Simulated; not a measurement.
Relaxed free-standing sheet of Te2Mo (a trial structure of the 1T type):

```xyz
3
Lattice="3.4449 0.0000 0.0000 -1.7224 2.9834 0.0000 0.0000 0.0000 32.0000" Properties=species:S:1:pos:R:3 pbc="T T F"
Mo    0.0000    0.0000   16.0000
Te    0.0000    1.9889   17.8774
Te    1.7224    0.9945   14.1226
```

Level of theory: DFT PBE+D3(BJ), scalar-relativistic, plane waves, PAW. Settings: cutoff 420 eV, Γ-centred mesh 12×12×1 on the computed 3-atom cell, Gaussian smearing of 0.10 eV; no spin polarisation. No periodic images along c.

```json
{
  "Band gap on the sampled k points": "none (metal or semimetal)",
  "Work function": "4.18 eV",
  "Bader charges (e)": "Mo1 0.62, Te2 -0.31, Te3 -0.31"
}
```

Spin-orbit coupling is left out, which matters for the bands of heavy elements.

Cost: 1 run of about 2.4 core-minutes, on Intel Xeon Processor @ 2.50GHz (Skylake/Cascade Lake) (shared hosts).